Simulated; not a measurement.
# What settings do to one calculation: Nb started on a Mg site in spinel MgGa2O4, 14 atoms, charge +3

unnamed code (PAW, plane waves), atoms fixed. The base input:

```yaml
crystal:
  lattice:
    - [0.000000, 4.179984, 4.179984]
    - [4.179984, 0.000000, 4.179984]
    - [4.179984, 4.179984, 0.000000]
  atoms:
    - { symbol: Nb, position: [0.139013, 0.145029, 0.119080] }
    - { symbol: Mg, position: [0.897222, 0.841364, 0.882306] }
    - { symbol: Ga, position: [0.506838, 0.464943, 0.502976] }
    - { symbol: Ga, position: [0.524886, 0.478435, 0.979551] }
    - { symbol: Ga, position: [0.501578, 0.011605, 0.493297] }
    - { symbol: Ga, position: [0.992005, 0.503754, 0.513932] }
    - { symbol: O, position: [0.242395, 0.273420, 0.288882] }
    - { symbol: O, position: [0.226666, 0.260664, 0.733104] }
    - { symbol: O, position: [0.283834, 0.736005, 0.228547] }
    - { symbol: O, position: [0.698278, 0.261475, 0.282642] }
    - { symbol: O, position: [0.710272, 0.766059, 0.282667] }
    - { symbol: O, position: [0.753024, 0.751343, 0.721615] }
    - { symbol: O, position: [0.743030, 0.277955, 0.728655] }
    - { symbol: O, position: [0.299781, 0.714261, 0.742674] }
kpoints:
  mp_grid: { grid: [2, 2, 2], shift: [0.5, 0.5, 0.5] }
hamiltonian:
  xc: pbesol
total_charge: 3
scf:
  occupations: { method: fermi_dirac, width: 0.01 }
output:
  forces: true
  eigenvalues: true
  populations: true
  charged_corrections: { epsilon: 9.5 }
```

Command:

```sh
dft run in.yaml --threads 8 --pin off --max-ram 13300MiB --runs-dir r --events-out ev --progress --plain
```

It converged in 11 iterations and 0.8 s of wall time on 8 threads of an EPYC 9R45 processor, on a host shared with other runs; peak host memory 0.62 GiB; largest force component 5.33 eV/Å. The cutoff was the default, 420 eV. The base isn't a converged reference: it has few k points, and its atoms are unrelaxed. Each run below changes the keys shown and caps the iterations.

| run | changed | ending | iterations | free energy less the base (meV per atom) | rms change of forces (eV/Å) | change of pressure (GPa) | wall time (s, shared host) |
| --- | --- | --- | --- | --- | --- | --- | --- |
| 1 | mixing algorithm anderson, max_iter 70 | converged | 12 | 0.0 | 0.000 | – | 0.9 CPU |
| 2 | accuracy high, max_iter 14 | converged | 11 | 0.0 | 0.000 | – | 0.7 CPU |
| 3 | xc pbe, max_iter 50, total_charge 1 | converged | 14 | other zero | 1.635 | – | 0.8 CPU |
| 4 | occupations methfessel_paxton, dr2_threshold 0.0001, max_iter 100 | converged | 8 | 0.0 | 0.001 | – | 0.8 CPU |
| 5 | mixing beta 0.01, initial_magnetization 4, max_iter 100 | converged | 14 | 0.0 | 0.000 | – | 1.4 CPU |
| 6 | occupations methfessel_paxton, xc_grid 3 (2 is the default), max_iter 90, total_charge 2 | converged | 15 | other zero | 1.015 | – | 0.9 CPU |

«Other zero»: another functional, charge or dispersion term moves the zero of energy, so the difference says nothing of accuracy.

Which changes leave the result alone, and which of the same physical model moves the forces most?

The forces move by under 0.002 eV/Å in runs 1, 2, 4, 5. Among the runs with the same functional, charge and dispersion term, none moves them by over 0.01 eV/Å.
